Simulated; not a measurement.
**As started on an O site next to an O vacancy in α-quartz SiO2, 71 atoms, charge 0**

All numbers come from an electronic-structure code (PAW, plane waves, no spin–orbit coupling) at the single k point (¼, ¼, ¼) without its symmetry partners. The atoms were relaxed with PBEsol in a fixed cell; other functionals are single points on those atoms unless said otherwise. The valence top and gap of the host come from its small cell on a dense mesh, with the band extrema sought between the mesh points, lined up by the mean potential, PBEsol gap 5.72 eV, HSE06 gap 7.67 eV.

Cell: a = 9.902 Å, b = 9.902 Å, c = 10.886 Å, α = 90.00°, β = 90.00°, γ = 120.00°.

Nearest atoms after relaxation, from the placed atom (for vacancies from the middle of the vacant sites): Si at 2.27 Å, Si at 2.29 Å, O at 2.96 Å, O at 3.01 Å, O at 3.04 Å, O at 3.09 Å, O at 3.11 Å, O at 3.12 Å.

Chemical potentials μ are those of reference phases of the elements at zero temperature by the same functional (the usual solids, diamond for C, grey Sn, and the molecules H2, N2, O2, F2, Cl2, Br2 and S8).

| functional | E(defect) − E(host) − Σ nμ + q·E_VBM (eV) | monopole (eV) | alignment (eV) | formation energy at E_F = VBM (eV) | moment (μB) | wall time, shared host |
| --- | --- | --- | --- | --- | --- | --- |
| PBEsol | 11.88 | 0.00 | 0.00 | 11.88 | 1.0 | 49 s on NVIDIA H100 (relaxation) |

Question: Estimate the formation energy and moment that HSE06 gives on these atoms.

Answer: 12.20 eV at E_F = VBM, moment 1.0 μB.

HSE06 one-electron levels near the gap (the ten most localised at most), from the host's valence top:

```csv
level (eV),spin,filling,atoms sharing it,element of the atom with most weight
-0.21,down,1.00,30.3,spread
-0.05,up,1.00,28.8,spread
-0.04,down,1.00,28.9,spread
0.09,down,1.00,23.2,spread
1.63,up,1.00,7.4,As
1.77,down,1.00,7.5,As
2.14,up,1.00,3.9,As
2.37,down,1.00,3.6,As
2.71,up,1.00,2.2,As
5.19,down,0.00,2.5,As
```

All elements are taken at their own reference at once; growth conditions shift these energies, within the limits that competing phases set.

One k point and a cell of this size can leave errors of several tenths of an eV in such numbers.
